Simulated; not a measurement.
**One slab under several functionals: hcp Ru (10-10), 6 layers**

All-electron LAPW, scalar-relativistic, no spin–orbit coupling; no spin polarisation. Each functional has its own bulk lattice constant and relaxed 1×1 slab, with 16 to 20 Å of vacuum and a dipole correction.

```tsv
functional	area (Å²)	γ (J/m²)	Φ (eV)	Δd12 (%)
LDA	11.30	?	5.20	-18.1
PBEsol	11.43	3.37	?	-18.0
PBE	11.69	2.94	4.82	-17.8
r²SCAN	11.53	3.17	4.81	-17.8
```

Q: Fill in "Φ (eV)" for the row "PBEsol".

A: 4.96.

Q: Fill in "γ (J/m²)" for the row "LDA".

A: 3.55.

Time and hardware: 12 timed runs behind this needed 38 s to 10 min of wall time each (median 4.1 min), on 2 threads of Arm Neoverse V2 or Intel Xeon 6975P-C (Granite Rapids). Shared hosts; development build.
